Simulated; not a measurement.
A plane-wave DFT run (scalar-relativistic PAW potentials unless the input names others): input and command.

```yaml
crystal:
  lattice:
    - [3.77581424, 0.0, 0.0]
    - [-1.88790712, 3.2699510518, 0.0]
    - [0.0, 0.0, 32.0]
  atoms:
    - { symbol: Mo, position: [0.0, 0.0, 0.5] }
    - { symbol: Te, position: [0.3333333333, 0.6666666667, 0.5553877608] }
    - { symbol: Te, position: [0.3333333333, 0.6666666667, 0.4446122392] }
  periodic: [true, true, false]
basis:
  ecutwfc: 420
kpoints:
  mp_grid: { grid: [12, 12, 1] }
hamiltonian:
  xc: pbe
  dispersion: d3bj
scf:
  occupations: { method: gaussian, width: 0.02 }
  max_iter: 2
output:
  forces: true
  eigenvalues: true
  stress: true
relax:
  adjacent_minimum: "off"
  f_tol: 0.005
  max_steps: 80
  cell: { stress_2d_tol: 0.02 }
```

```bash
dft run input.yaml --threads 2 --pin off --max-ram 5120MiB --backend cpu --events-out ev --progress --plain --runs-dir out
```

Abridged log:
```
The last accepted step is kept in <dir> (removed where the run ends without a failure and the disk answers)
Pseudopotentials: kind: paw
Pseudopotential: Mo, paw, valence charge 14, recommended cutoff 420 eV (normal)
Pseudopotential: Te, paw, valence charge 16, recommended cutoff 420 eV (normal)
Functional definition: PBE
Crystal: 3 atoms, lattice volume = 395.095 Å³
Basis set: ecut = 420 eV, 7763 PW (Γ), exchange–correlation on 54×54×432 points (8 copies of the dense FFT grid, shifted against one another)
Bands: 28, of which v1, the nominal top of the filled ones, is band 23 counted from 1 (22 counted from 0)
Symmetry: 12 space group operations
Space group: P-6m2 (ITA 187), of the structure as read, at distance tolerance 7.3e-5 Å
k-points: 19 of 144 (time reversal used)
Initial density: superposition of atomic densities (neutral atoms: chi_scale 0, normalization atom), corrected by the library's trained network
Initial wavefunctions: pseudopotential atomic-orbital guess
Functional: x = pbe(κ = 0.804, μ = 0.21951497), c = pbe(β = 0.06672455)
SCF iter   1: F=—  HF=-18917.658777 eV  |F-HF|=—  |Δ(HF+E_count)|=         —  Δρ=1.99e-3  dr2=1.30e-2  ethr=1.77e-3  ⟨swp⟩=9.0  Hψ=7911  notcnv=0
SCF iter   2: F=—  HF=-18917.664118 eV  |F-HF|=—  |Δ(HF+E_count)|=   5.34e-3  Δρ=1.33e-3  dr2=7.99e-3  ethr=2.82e-5  ⟨swp⟩=5.8  Hψ=3498  notcnv=0
```

What is wrong with this input?

The fault is too few SCF iterations (scf.max_iter: not typed → 2, the first being the value of the sound run). Setting it back cures it. The log, from which this was withheld above, says: «Error: did not converge after 2 iterations: dr2 = 7.99e-3 (threshold 1.00e-7), under the density mixer `msr1`, which `scf.mixing.algorithm: auto` chose by the deck's other keys (type `scf.mixing.algorithm: msr1` to keep it); raise `scf.max_iter`, which need not help a stalled SCF, or adjust the mixing (`scf.mixing`) or, under a smearing, its width (`scf.occupations.width` …» The run stopped without converging. A reference run from the same start on usual settings converged, and the end of its own relaxation has largest force 0.001 eV/Å, gap on the mesh 1.19 eV.

Time: 7.9 s on 2 threads of Arm Neoverse V2, on a shared host, peak memory 0.57 GiB.